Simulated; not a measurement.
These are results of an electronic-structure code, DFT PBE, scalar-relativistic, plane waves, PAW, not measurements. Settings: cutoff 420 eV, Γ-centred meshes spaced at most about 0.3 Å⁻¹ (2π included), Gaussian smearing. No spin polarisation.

All energies are static (0 K, no zero-point motion).

Question: Order these relaxed structures of Be2ZnO3 by energy, lowest first, with the energy over the lowest of them.
A.

```
Be Zn O
1.0
     2.86907    0.00000    0.00000
    -1.43453    2.48468    0.00000
     0.00000    0.00000    7.25679
Be Zn O
2 1 3
Direct
  0.33333 0.66667 0.36122
  0.66667 0.33333 0.66078
  0.00000 0.00000 0.01571
  0.33333 0.66667 0.58427
  0.66667 0.33333 0.88119
  0.00000 0.00000 0.28683
```

B.

```
Be Zn O
1.0
    -1.40573    1.40573    5.96193
     1.40573   -1.40573    5.96193
     1.40573    1.40573   -5.96193
Be Zn O
2 1 3
Direct
  0.68217 0.68217 0.00000
  0.31783 0.31783 0.00000
  0.00000 0.00000 0.00000
  0.18013 0.18013 0.00000
  0.81987 0.81987 0.00000
  0.50000 0.50000 0.00000
```

C.

```
Be Zn O
1.0
    -1.41931    4.32420    2.06757
     1.41931   -4.32420    2.06757
     1.41931    4.32420   -2.06757
Be Zn O
2 1 3
Direct
  0.33179 0.00334 0.32845
  0.67489 0.00334 0.67155
  0.00776 0.00776 0.00000
  0.46866 0.27968 0.18898
  0.09070 0.27968 0.81102
  0.67619 0.17619 0.50000
```

Answer: C (0 meV/atom), A (91 meV/atom), B (518 meV/atom). Forms: C Imm2; A P3m1; B I4/mmm. Counting O atoms around Be and Zn (those within 1.25 times the shortest such distance or 1.15 times the sum of covalent radii; a plus sign parts nearer from farther groups; a slash parts the counts of unlike sites): C has Be 4, Zn 4; A has Be 1+3/4, Zn 4; B has Be 1+4, Zn 6. All come from invented guesses. The lowest form computed isn't among them: it has Be and Zn ordered on wurtzite sites, space group Cmc2_1 (No. 36), 8.4 Å³/atom and lies 34 meV/atom below the best shown.

Cells relaxed within their symmetry can be saddle points. Some structure types and database cells were kept out of the candidates from the start, so a known form may be missing.
